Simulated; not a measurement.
**WS3: from a trial structure to a relaxed crystal**

Method: DFT r2SCAN, scalar-relativistic, plane waves, PAW. Cutoff 500 eV, Γ-centred k mesh, Gaussian smearing, no spin polarisation in the final step.

The start puts WS3 on the Na3As structure type (P6_3/mmc, No. 194), with W in place of As, S in place of Na, at a guessed volume.

```yaml
crystal:
  lattice:
    - [4.94701, 0.00000, 0.00000]
    - [-2.47350, 4.28423, 0.00000]
    - [0.00000, 0.00000, 8.64254]
  atoms:
    - { symbol: W, position: [0.33333, 0.66667, 0.25000] }
    - { symbol: W, position: [0.66667, 0.33333, 0.75000] }
    - { symbol: S, position: [0.00000, 0.00000, 0.25000] }
    - { symbol: S, position: [0.00000, 0.00000, 0.75000] }
    - { symbol: S, position: [0.33333, 0.66667, 0.58330] }
    - { symbol: S, position: [0.66667, 0.33333, 0.08330] }
    - { symbol: S, position: [0.33333, 0.66667, 0.91670] }
    - { symbol: S, position: [0.66667, 0.33333, 0.41670] }
```

Steps on the 6×6×2 mesh (8 atoms). 6 of 7 steps are shown, and the free energy counts from the last. Trial steps that were taken back and renewals of the plane-wave basis can be among the rows.

```csv
step,ΔF (meV/atom),V (Å³/atom),P (GPa),largest force component (eV/Å)
1,748.7,22.90,-20.70,0.605
2,333.6,19.79,-20.32,0.088
3,41.5,16.94,-9.75,0.127
4,20.1,14.87,8.54,0.299
5,-1.2,15.70,-0.35,0.014
7,0.0,15.66,-0.03,0.004
```

A final relaxation ran on a 12×12×6 mesh. The relaxed crystal, P6_3/mmc (No. 194):

```
W S
1.0
     4.34139    0.00000    0.00000
    -2.17070    3.75975    0.00000
     0.00000    0.00000    7.67501
W S
2 6
Direct
  0.33333 0.66667 0.25000
  0.66667 0.33333 0.75000
  0.00000 0.00000 0.25000
  0.00000 0.00000 0.75000
  0.33333 0.66667 0.58382
  0.66667 0.33333 0.08382
  0.33333 0.66667 0.91618
  0.66667 0.33333 0.41618
```

- Volume per atom: 15.66 Å³
- Density: 7.42 g/cm³
- Energy over the elements: 0.33 eV/atom
- Gap on the 12×12×6 mesh: 0 eV (a metal)

Energies over the elements count from the elements' standard structures at the same level, with no empirical corrections.

The final run used a 12×12×6 mesh on its 8-atom cell and 0.10 eV smearing. The k mesh leaves about 4 meV/atom of noise in metals. Spin–orbit coupling is left out.

A structure relaxed within its symmetry needn't be a true minimum.

Cost: 3 runs of about 8.5 core-minutes in all, on Intel Xeon Platinum 8375C (Ice Lake) (shared hosts).